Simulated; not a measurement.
Method: DFT PBE, scalar-relativistic, plane waves, PAW. All cells share a 420 eV cutoff and Γ-centred k meshes spaced at most about 0.3 Å⁻¹ (about 0.25 or finer for metals, 2π included). No spin polarisation in the final relaxations.

All energies are static (0 K, no zero-point motion).

Compare these two cells of Ti2WC3, each relaxed at this level.

1.

```cif
data_structure
_symmetry_space_group_name_H-M 'P-62m'
_symmetry_Int_Tables_number 189
_cell_length_a 5.1811
_cell_length_b 5.1811
_cell_length_c 2.7756
_cell_angle_alpha 90.000
_cell_angle_beta 90.000
_cell_angle_gamma 120.000
_cell_volume 64.53
loop_
_atom_site_label
_atom_site_type_symbol
_atom_site_symmetry_multiplicity
_atom_site_Wyckoff_symbol
_atom_site_fract_x
_atom_site_fract_y
_atom_site_fract_z
_atom_site_occupancy
Ti1 Ti 2 c 0.66667 0.33333 0.00000 1
W1 W 1 a 0.00000 0.00000 0.00000 1
C1 C 3 g 0.00000 0.68036 0.50000 1
```

2.

```cif
data_structure
_symmetry_space_group_name_H-M 'P-6m2'
_symmetry_Int_Tables_number 187
_cell_length_a 2.9860
_cell_length_b 2.9860
_cell_length_c 8.3027
_cell_angle_alpha 90.000
_cell_angle_beta 90.000
_cell_angle_gamma 120.000
_cell_volume 64.11
loop_
_atom_site_label
_atom_site_type_symbol
_atom_site_symmetry_multiplicity
_atom_site_Wyckoff_symbol
_atom_site_fract_x
_atom_site_fract_y
_atom_site_fract_z
_atom_site_occupancy
Ti1 Ti 2 g 0.00000 0.00000 0.66318 1
W1 W 1 a 0.00000 0.00000 0.00000 1
C1 C 2 i 0.66667 0.33333 0.83785 1
C2 C 1 f 0.66667 0.33333 0.50000 1
```

Question: Which arrangement of the elements on these sites is preferred, and by what margin?

Answer: Cell 2 is lower, by 52 meV/atom. The two share one framework of sites and differ in which element sits where. Cell 1 has Ti and W ordered on tungsten carbide sites, space group P-62m (No. 189), 10.8 Å³/atom and no gap on its mesh; cell 2 has Ti and W ordered on tungsten carbide sites, space group P-6m2 (No. 187), 10.7 Å³/atom and no gap. Counting C atoms around Ti and W (those within 1.25 times the shortest such distance or 1.15 times the sum of covalent radii), cell 1 and cell 2 both have Ti 6, W 6. Both come from invented guesses. A third cell relaxed alike, in P-3m1, lies 0.43 eV/atom below the lower of the two.

These runs have no spin–orbit coupling, which can matter for W. A magnetic state wasn't ruled out in cells without spin, among them P-62m. Cells relaxed within their symmetry can be saddle points.

Run times: 3 of the runs behind this (PBE cell relaxation; inputs of 6 atoms) took 45 s to 2 min of wall time each, on one thread of Intel Xeon Platinum 8259CL (Skylake/Cascade Lake). Launch command: `dft run input.yaml --threads 1 --pin off --max-ram 2560MiB --backend cpu --events-out ev --progress --plain --runs-dir out`. The hosts were shared with other jobs. The program was a development build.
